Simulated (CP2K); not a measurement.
Crystal: PtS.

```xyz
2
Lattice="3.7725 0.0000 0.0000 1.8862 3.2671 0.0000 1.8862 1.0890 3.0802" Properties=species:S:1:pos:R:3 pbc="T T T"
Pt    3.7725    2.1780    1.5401
S     0.0000    0.0000    0.0000
```

The cell comes from a database or a generator and needn't be the stable form of this composition.

Base run:

- Program: CP2K 2026.2
- Functional: PBEsol
- Potentials or basis: POTENTIAL_UZH Pt GTH-PBE-q18, S GTH-PBE-q6; TZVP-MOLOPT-PBE-GTH basis
- Density cutoff: 9184 eV
- k mesh: 9 × 9 × 9
- Occupations: fermi-dirac, width 0.05 eV
- Spin: no spin polarisation

Its results: band gap on the k mesh none (metal or under the smearing width); pressure -21.3 GPa.

Problem. The run is repeated on the same cell with these changes: functional from PBEsol to r2SCAN. What comes out?

Solution. Band gap on the k mesh none (metal or under the smearing width); pressure -18.5 GPa.

Caveats: the potentials were made for another functional, which shifts forces and pressure; the basis of atomic orbitals isn't converged, which shifts pressures, moduli and gaps.

Not every run made on this cell is shown here.

Wall-clock times with 2 atoms in the input: PBEsol band structure, 31 s; r2SCAN band structure, 74 s. They ran on one thread of Arm Neoverse V1. Launch command: `OMP_NUM_THREADS=1 cp2k.psmp -i pts_bands.inp -o pts_bands.out`. The times give a sense of scale, and aren't a controlled comparison. The hosts were shared with other jobs, which can slow a run.
